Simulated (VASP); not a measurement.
Runs of VASP 6.6.1 on CrTe2. It takes space group P-3m1 (No. 164, trigonal). The conventional cell has a = 3.810 Å, b = 3.810 Å, c = 6.130 Å, α = 90.00°, β = 90.00°, γ = 120.00°. Cr (site symmetry -3m) is surrounded by 6 Te at 2.69 Å. Te (site symmetry 3m) has 3 Cr at 2.69 Å as nearest neighbours. The cell was built by a generator and isn't the measured one.

| level | potentials or basis | U | pressure (GPa) | moment (μB) | largest force (eV/Å) |
| --- | --- | --- | --- | --- | --- |
| PBE+U | VASP PAW PBE potentials, release 64 (Cr_pv, Te) | Cr d U = 2 eV | 2.9 | (a) | 0.23 |
| LDA | VASP PAW LDA potentials, release 64 (Cr_pv, Te) | - | -5.1 | 2.37 | 0.40 |
| PBE | VASP PAW PBE potentials, release 64 (Cr_pv, Te) | - | 0.7 | (b) | (d) |
| r2SCAN | VASP PAW PBE potentials, release 64 (Cr_pv, Te) | - | 1.6 | (c) | - |

Alike in all rows: task band structure; spin collinear, ferromagnetic start; cell as given; k mesh 12 × 12 × 8; cutoff (eV) 520; smearing fermi-dirac 0.05 eV.

Q: Estimate the missing entries.

A: (a) 2.66; (b) 2.45; (c) 2.56; (d) 0.01.

Caveats: a cell with one magnetic atom can't hold antiferromagnetic order, which such compounds often take; this functional lacks dispersion, which binds the layers, so the pressure and a relaxed spacing across them are unreliable (some runs); the U is typed as a test and isn't derived for this compound (some runs); the PAW data sets were made with another functional, which shifts forces and pressure a little (some runs).

Wall time of the runs with 3 atoms in the input: LDA band structure, 4.7 min; PBE band structure, 5.1 min; PBE+U band structure, 5.2 min; r2SCAN band structure, 26 min. They ran on one MPI rank of Intel Xeon 6975P-C (Granite Rapids). Launch command: `mpirun -np 1 vasp_std > vasp.out`. Each time covers all that its run computed. The hosts were shared with other jobs.
